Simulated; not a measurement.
# Relaxing an invented GeAs4 structure

These are results of an electronic-structure code, DFT PBE, scalar-relativistic, plane waves, PAW, not measurements. Cutoff 420 eV, Gaussian smearing, Γ-centred meshes. Cell and atoms relax first on a coarse mesh, the cell is then made exact in the group found at 0.06 to 0.08 Å, and last on a converged mesh; the steps can't lower the symmetry of their start. No spin polarisation.

The guess for GeAs4 was made by a generator: species swapped into a database cell of TiAu4 (I4/m, No. 87), with Ge on the Ti sites and As on the Au sites. The dimensions are guesses.

```
Ge As
1.0
    -3.49001    3.49001    2.11205
     3.49001   -3.49001    2.11205
     3.49001    3.49001   -2.11205
Ge As
1 4
Direct
  0.00000 0.00000 0.00000
  0.79286 0.60487 0.39773
  0.20714 0.39513 0.60227
  0.39513 0.79286 0.18799
  0.60487 0.20714 0.81201
```

Energies over the elements count from the elements' standard structures at the same level, with no fitted energy shifts.

Q: Describe the relaxed structure.

A: The symmetry stays I4/m (No. 87). The volume per atom grows by 15.8 %, from 20.6 to 23.8 Å³. The shortest distance goes from 2.99 Å (As–As) to 2.45 Å (As–As). The ratio c/a of the conventional cell changes by a factor of 0.70. The end is written in a standard setting, so origin, axes and order of atoms can differ from the start's. Conventional cell: a = 8.254 Å, c = 3.497 Å. Ge is surrounded by 4 As at 2.66 Å; around As lie 2 As at 2.45 Å and 1 Ge at 2.66 Å.

```cif
data_structure
_symmetry_space_group_name_H-M 'P 1'
_symmetry_Int_Tables_number 1
_cell_length_a 6.0930
_cell_length_b 6.0930
_cell_length_c 6.0930
_cell_angle_alpha 94.725
_cell_angle_beta 94.725
_cell_angle_gamma 146.642
_cell_volume 119.15
loop_
_atom_site_label
_atom_site_type_symbol
_atom_site_fract_x
_atom_site_fract_y
_atom_site_fract_z
_atom_site_occupancy
Ge1 Ge 0.00000 0.00000 0.00000 1
As1 As 0.84857 0.71618 0.56475 1
As2 As 0.15143 0.28382 0.43525 1
As3 As 0.28382 0.84857 0.13239 1
As4 As 0.71618 0.15143 0.86761 1
```

Q: Give its energy and gap.

A: The energy over the elements is +0.21 eV/atom. The gap on the 10×10×10 mesh of the 5-atom cell is 0 eV (a metal).

A positive value: parting into the elements would lower its energy.

The last run used Gaussian smearing of 0.10 eV. The reference form of As is held partly by dispersion forces, which this level lacks. Symmetry constrained the relaxation, so the result can be a saddle point. Another cell of the same search, in C2, lies 54 meV/atom lower, so this cell isn't the stable form at this level.

Time and hardware: 3 of the runs behind this (PBE cell relaxation; inputs of 5 atoms) needed 1.9 to 4.3 min of wall time each, on 1 to 4 threads of AMD EPYC 7R43 (Zen 3). Launch command of the longest: `dft run input.yaml --threads 1 --pin off --max-ram 2560MiB --backend cpu --events-out ev --progress --plain --runs-dir out`. The hosts were shared, so the times are rough. The program was a development build.
